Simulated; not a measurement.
The calculation used DFT PBE, scalar-relativistic, plane waves, PAW. The screen uses 420 eV, coarse Γ-centred meshes (up to 0.6 Å⁻¹ on the start cell), Gaussian smearing of 0.15 eV, tolerances of 0.08 eV/Å and 0.8 GPa and 16 steps at most, with the symmetry of each start kept. Magnetic atoms start with parallel moments. Energies are free energies per atom, good to about 0.1 eV/atom between metallic cells, end volumes are rough, and groups of ends are read at 0.1 Å.

Two trial cells of CuGe3Sb2I, not yet relaxed:

A.

```
CELL_PARAMETERS angstrom
3.06969 1.77229 4.99142
-3.06969 1.77229 4.99142
0.00000 -3.54458 4.99142
ATOMIC_POSITIONS crystal
Cu 0.00000 0.00000 0.00000
Ge 0.50000 0.50000 0.00000
Ge 0.00000 0.50000 0.50000
Ge 0.50000 0.00000 0.50000
Sb 0.78173 0.78173 0.78173
Sb 0.21827 0.21827 0.21827
I 0.50000 0.50000 0.50000
```

B.

```
CELL_PARAMETERS angstrom
5.34396 0.00000 0.00000
-2.67198 4.62800 0.00000
0.00000 0.00000 8.68277
ATOMIC_POSITIONS crystal
Cu 0.66667 0.33333 0.00000
Ge 0.66667 0.33333 0.50000
Ge 0.33333 0.66667 0.21920
Ge 0.33333 0.66667 0.78080
Sb 0.33333 0.66667 0.50000
Sb 0.00000 0.00000 0.00000
I 0.33333 0.66667 0.00000
```

Question: Does the order of the two change on relaxation?

Answer: As given, A is lower by 2.00 eV/atom. Relaxed, A is lower by 0.65 eV/atom, so the order holds. A goes from R-3m at 23.3 Å³/atom to R-3m at 23.1 Å³/atom and gains 0.50 eV/atom. B goes from P-6m2 at 30.7 Å³/atom to P-6m2 at 38.7 Å³/atom and gains 1.84 eV/atom. The closest pair in A goes from Ge–Sb at 2.47 Å to Cu–Sb at 2.69 Å. The closest pair in B goes from Ge–I at 1.90 Å to Ge–Sb at 2.63 Å. At the end: the shortest distance is 2.69 Å (Cu–Sb) in A and 2.63 Å (Ge–Sb) in B. The lowest end among all the guesses of this search lies 0.25 eV/atom under the better of the two.

Spin–orbit coupling, which can matter for I and Sb, is left out. No Hubbard U is applied to the 3d shell of Cu. The starting moments died out in these cells; another start or a finer mesh might hold them.

Of two of the runs behind this (PBE cell relaxation; inputs of 7 atoms), the shorter took 91 s of wall time and the longer 6.3 min, on one thread of Intel Xeon Platinum 8259CL (Skylake/Cascade Lake). Launch command: `dft run input.yaml --threads 1 --pin off --max-ram 2560MiB --backend cpu --events-out ev --progress --plain --runs-dir out`. The hosts were shared with other jobs. The program was a development build.
